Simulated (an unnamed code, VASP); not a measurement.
**I: VASP beside the unnamed code**

Contents of INCAR:

```
SYSTEM = I
PREC = Accurate
ENCUT = 600
EDIFF = 1E-6
ISMEAR = -1
SIGMA = 0.08
LREAL = .False.
LASPH = .True.
NELM = 100
ALGO = Normal
ISIF = 3
LWAVE = .False.
LCHARG = .False.
GGA = PE
IBRION = 2
NSW = 60
EDIFFG = -0.005
```

Contents of KPOINTS:

```
regular mesh
0
Gamma
  12 12 12
  0 0 0
```

Contents of POSCAR:

```
I
1.0
    3.5152098540      0.0000000000      0.0000000000
   -1.7576049270      3.0442610332      0.0000000000
    0.0000000000      0.0000000000      3.3042972628
I
1
Direct
    0.0000000000      0.0000000000      0.0000000000
```

Input for the unnamed code:

```yaml
crystal:
  lattice:
    - [3.515209854, 0.0, 0.0]
    - [-1.757604927, 3.0442610332, 0.0]
    - [0.0, 0.0, 3.3042972628]
  atoms:
    - { symbol: I, position: [0.0, 0.0, 0.0] }
kpoints:
  mp_grid: { grid: [12, 12, 12] }
scf:
  occupations: { method: fermi_dirac, width: 0.08 }
hamiltonian:
  xc: pbe
  pseudopotentials: { kind: paw }
output:
  forces: true
  stress: true
  write_density: true
  write_potential: true
  elf: true
  volumetric_format: npy
relax:
  f_tol: 0.005
  max_steps: 40
  cell: {}
```

Alike in both runs: task relaxation of cell and atoms; functional PBE; k mesh 12 × 12 × 12; occupations fermi-dirac, width 0.08 eV; no spin polarisation.

|  | VASP | unnamed code |
| --- | --- | --- |
| version | VASP 6.6.1 | unnamed code |
| potentials or method | VASP PAW PBE potentials, release 64 (I) | PAW with the unnamed code's default frozen-core files, scalar-relativistic |
| plane-wave cutoff (eV) | 600 | 420 |
| valence electrons in the cell | 7 | 17 |

|  | VASP | unnamed code | unnamed code less VASP |
| --- | --- | --- | --- |
| relaxed volume (Å³/atom) | 52.22 | 52.47 | +0.250 |
| relaxed cell length with the largest relative difference (Å) | 4.538 | 4.547 | +0.0090 |
| energy change over the relaxation (meV/atom) | -313 | -307 | +5.7 |

The two sets of potentials don't hold the same shells in valence.

Caveats: the volume moved by over 15 % (VASP); an odd number of electrons without spin polarisation forces a metal; a magnetic or distorted state may lie lower. The runs have no spin-orbit coupling, so splittings on I are missing.

Time and hardware:

- unnamed code: 68 s of wall time on 1 thread of an Arm Neoverse V1, started by `dft run input.yaml --threads 1 --pin off --max-ram 2048MiB --backend cpu --events-out ev --progress --plain --runs-dir out`.

Each time is that of a single run on a host shared with other jobs, which can slow it. The unnamed code's time covers its whole relaxation, of 18 steps. The unnamed code was a development build.
